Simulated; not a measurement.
input.yaml

```yaml
crystal:
  lattice:
    - [2.5720972525, 0.0, 0.0]
    - [0.0, 2.5720972525, 0.0]
    - [0.0, 0.0, 3.4580629303]
  atoms:
    - { symbol: Mn, position: [1.0, 0.0, 0.0], spin: 1.799, spin_axis: [0, 0, 1] }
    - { symbol: Mn, position: [0.5, 0.5, 0.5], spin: -1.799, spin_axis: [0, 0, 1] }
hamiltonian:
  xc: pbe
  pseudopotentials:
    kind: paw_fr
    paw:
      Mn: "pseudopotentials/Mn.paw"
basis:
  ecutwfc: 420
  fft_grid_basis: typed
kpoints:
  mp_grid: { grid: [12, 12, 9], shift: [0, 0, 0] }
magnetization:
  noncollinear: true
  spin_orbit: true
scf:
  occupations: { method: fermi_dirac, width: 0.05 }
```

and its output:

```
Engine: dft, x86_64-unknown-linux-gnu
Pseudopotentials: kind: paw_fr
Pseudopotential: Mn, paw_fr, valence charge 15, recommended cutoff 420 eV (normal) 
Functional definition: PBE
  parameter kappa = 0.804
  parameter beta = 0.06672455060314922
  exchange = pbe_x(kappa = kappa, mu = beta*pi^2/3)
  correlation = pbe_c(beta = beta)
Crystal: 2 atoms, lattice volume = 22.877 Å³
Basis set: ecut = 420 eV, 447 PW (Γ)
Bands: 38, of which v1, the nominal top of the filled ones, is band 30 counted from 1 (29 counted from 0)
Symmetry: 16 space group operations + 16 with time reversal
Magnetic group: BNS 128.410 (UNI 1070), of the structure as read, at distance tolerance 2.8e-5 Å
k-points: 140 of 1296
Projection manifold: j_resolved (fully-relativistic pseudo-atomic orbitals)
Non-local potential: Mn, projectors of the file, l = 0: 3, l = 1: 4, l = 2: 6, l = 3: 2
PAW form: soft (Blöchl's): semilocal exchange-correlation on the pseudo side does not see the compensation charge
PAW one-centre angular grid: Mn, 590 points (default); XC on 64 Gauss nodes
Initial density: superposition of atomic densities (chi_scale 0.1, normalization cell)
Starting moments: Σ|m| = 3.598 μB on 2 of 2 sites
Initial wavefunctions: pseudopotential atomic-orbital guess
Functional: x = pbe(κ = 0.804, μ = 0.2195149727645171), c = pbe(β = 0.06672455060314922)
SCF iter   1: F=—  HF=-7798.292580 eV  |F-HF|=—  |Δ(HF+E_count)|=         —  Δρ=1.10e-1  dr2=1.97e0  dr2_m=1.89e-1  ethr=3.10e-3  |M|=9.20e-16 ∫|m|=3.01e0 μB  |m|>n=0.0e0 m-floor=0.0e0 τ_xc=0.0e0 mc-row=0.0e0  β_m=0.30  ⟨swp⟩=8.2  Hψ=25980  notcnv=0  defer=1
SCF iter   2: F=—  HF=-7797.931313 eV  |F-HF|=—  |Δ(HF+E_count)|=   3.61e-1  Δρ=4.48e-2  dr2=3.52e-1  dr2_m=4.47e-2  ethr=3.10e-3  |M|=8.36e-16 ∫|m|=3.16e0 μB  |m|>n=0.0e0 m-floor=0.0e0 τ_xc=1.5e-4 mc-row=0.0e0  β_m=1.00  ⟨swp⟩=2.4  Hψ=9174  notcnv=0  defer=74
SCF iter   3: F=—  HF=-7797.908120 eV  |F-HF|=—  |Δ(HF+E_count)|=   2.32e-2  Δρ=2.18e-2  dr2=1.44e-2  dr2_m=2.49e-2  ethr=1.17e-3  |M|=6.79e-16 ∫|m|=3.36e0 μB  |m|>n=0.0e0 m-floor=0.0e0 τ_xc=8.9e-4 mc-row=0.0e0  β_m=1.00  ⟨swp⟩=2.3  Hψ=8289  notcnv=0  defer=74
SCF iter   4: F=—  HF=-7797.902652 eV  |F-HF|=—  |Δ(HF+E_count)|=   5.47e-3  Δρ=7.15e-3  dr2=1.40e-4  dr2_m=2.68e-3  ethr=4.79e-5  |M|=1.01e-15 ∫|m|=3.44e0 μB  |m|>n=0.0e0 m-floor=0.0e0 τ_xc=1.1e-3 mc-row=0.0e0  β_m=1.00  ⟨swp⟩=2.9  Hψ=11612  notcnv=0  defer=74
SCF iter   5: F=—  HF=-7797.912861 eV  |F-HF|=—  |Δ(HF+E_count)|=   1.02e-2  Δρ=5.94e-3  dr2=8.29e-4  dr2_m=1.85e-3  ethr=4.66e-7  |M|=1.26e-15 ∫|m|=3.49e0 μB  |m|>n=0.0e0 m-floor=0.0e0 τ_xc=1.1e-3 mc-row=0.0e0  β_m=0.30  ⟨swp⟩=2.3  Hψ=10430  notcnv=0  defer=74
Mixer restart at iter 5: flushing history
spin-set hold released at iteration 5 (site moments contracting): the magnetisation degrees of freedom join the quasi-Newton model from the next iteration; the mixer history was flushed
SCF iter   6: F=—  HF=-7797.923600 eV  |F-HF|=—  |Δ(HF+E_count)|=   1.07e-2  Δρ=6.92e-3  dr2=3.00e-4  dr2_m=2.51e-3  ethr=4.66e-7  |M|=8.47e-16 ∫|m|=3.52e0 μB  |m|>n=0.0e0 m-floor=0.0e0 τ_xc=1.0e-3 mc-row=0.0e0  β_m=0.60  ⟨swp⟩=2.1  Hψ=10225  notcnv=0  defer=74
SCF iter   7: F=—  HF=-7797.937444 eV  |F-HF|=—  |Δ(HF+E_count)|=   1.38e-2  Δρ=7.95e-3  dr2=5.61e-4  dr2_m=3.32e-3  ethr=4.66e-7  |M|=2.19e-16 ∫|m|=3.62e0 μB  |m|>n=0.0e0 m-floor=0.0e0 τ_xc=8.9e-4 mc-row=0.0e0  β_m=0.82  ⟨swp⟩=2.5  Hψ=10940  notcnv=0  defer=74
SCF iter   8: F=—  HF=-7797.939021 eV  |F-HF|=—  |Δ(HF+E_count)|=   1.58e-3  Δρ=4.21e-3  dr2=2.65e-3  dr2_m=6.53e-4  ethr=4.66e-7  |M|=3.34e-16 ∫|m|=3.66e0 μB  |m|>n=0.0e0 m-floor=0.0e0 τ_xc=9.4e-4 mc-row=0.0e0  β_m=0.88  ⟨swp⟩=2.8  Hψ=11431  notcnv=0  defer=72
SCF iter   9: F=—  HF=-7797.939094 eV  |F-HF|=—  |Δ(HF+E_count)|=   7.26e-5  Δρ=1.13e-3  dr2=1.36e-4  dr2_m=6.73e-5  ethr=4.66e-7  |M|=8.99e-16 ∫|m|=3.75e0 μB  |m|>n=0.0e0 m-floor=0.0e0 τ_xc=1.0e-3 mc-row=0.0e0  β_m=0.87  ⟨swp⟩=2.6  Hψ=10965  notcnv=0  defer=72
SCF iter  10: F=—  HF=-7797.939093 eV  |F-HF|=—  |Δ(HF+E_count)|=   4.49e-7  Δρ=4.40e-4  dr2=1.30e-5  dr2_m=4.49e-6  ethr=4.55e-7  |M|=4.39e-16 ∫|m|=3.77e0 μB  |m|>n=0.0e0 m-floor=0.0e0 τ_xc=1.0e-3 mc-row=0.0e0  β_m=0.82  ⟨swp⟩=3.0  Hψ=10042  notcnv=0  defer=72
SCF iter  11: F=—  HF=-7797.939091 eV  |F-HF|=—  |Δ(HF+E_count)|=   1.72e-6  Δρ=1.44e-4  dr2=2.89e-7  dr2_m=1.09e-6  ethr=4.32e-8  |M|=1.08e-15 ∫|m|=3.77e0 μB  |m|>n=0.0e0 m-floor=0.0e0 τ_xc=1.0e-3 mc-row=0.0e0  β_m=0.91  ⟨swp⟩=2.8  Hψ=9694  notcnv=0  defer=72
SCF iter  12: F=-7797.939093 eV  HF=-7797.939093 eV  |F-HF|=9.01e-9  |Δ(HF+E_count)|=   1.66e-6  Δρ=2.06e-5  dr2=8.84e-9  dr2_m=2.24e-8  ethr=3.33e-10  |M|=1.00e-15 ∫|m|=3.77e0 μB  |m|>n=0.0e0 m-floor=0.0e0 τ_xc=1.0e-3 mc-row=0.0e0  ⟨swp⟩=5.2  Hψ=18762  notcnv=0
SCF 1 converged in 12 iterations: F = -7797.939093 eV  dr2 = 8.84e-9
SCF converged after 12 iterations
Magnetization: |M| = 0.0000 μB,  M = (+0.0000, +0.0000, +0.0000) μB
Absolute magnetization: 3.7666 μB (∫|m|, with the PAW one-centre terms)
  site 0: m = (-0.0000, -0.0000, +1.7950) μB, |m| = 1.7950 μB  (R = 1.04 Å)
  site 1: m = (+0.0000, -0.0000, -1.7950) μB, |m| = 1.7950 μB  (R = 1.04 Å)
Free energy (F): -7797.939093 eV
Harris-Foulkes:  -7797.939093 eV  (|F-HF|=9.01e-9)
Internal energy: -7797.920103 eV  (E = F + TS)
E sigma→0 (E₀):  -7797.929598 eV
Entropy (-TS):   -0.018991 eV (-9.495 meV/atom)
Fermi energy:    18.958621 eV
--- Per-component energies (eV) ---
  E_band       = -352.554378
  E_kinetic    = 612.831067
  E_local      = -3259.918716  (includes V_loc(G=0)·N_el)
  E_nonlocal   = 476.956649
  E_hartree    = 1350.727605
  E_xc         = -230.175198
  E_vxc        = -294.853525  (∫ρ·V_xc dr)
  E_paw        = -2595.272397  (= ΣΔE_a)
  E_vpaw       = -589.018778  (= ΣTr[D̂ρ^β])
  E_aug_tail   = -0.000017  (compensation charges beyond the density's cutoff)
  E_ewald      = -4153.069095
  E_smearing   = -0.018991  (= −TS)
  E_closure    = -0.000000  (closes the sum)
  Σ components = -7797.939093   (vs F -7797.939093, Δ=0.00e0)
```

Command:

```sh
dft run input.yaml --threads 1 --pin off --max-ram 3584MiB --backend cpu --events-out ev --progress --plain --runs-dir out
```

On 1 thread of Intel(R) Xeon(R) Platinum 8259CL CPU @ 2.50GHz (Skylake/Cascade Lake) (shared host) this took about 57 s of wall time and 53 s of CPU time.
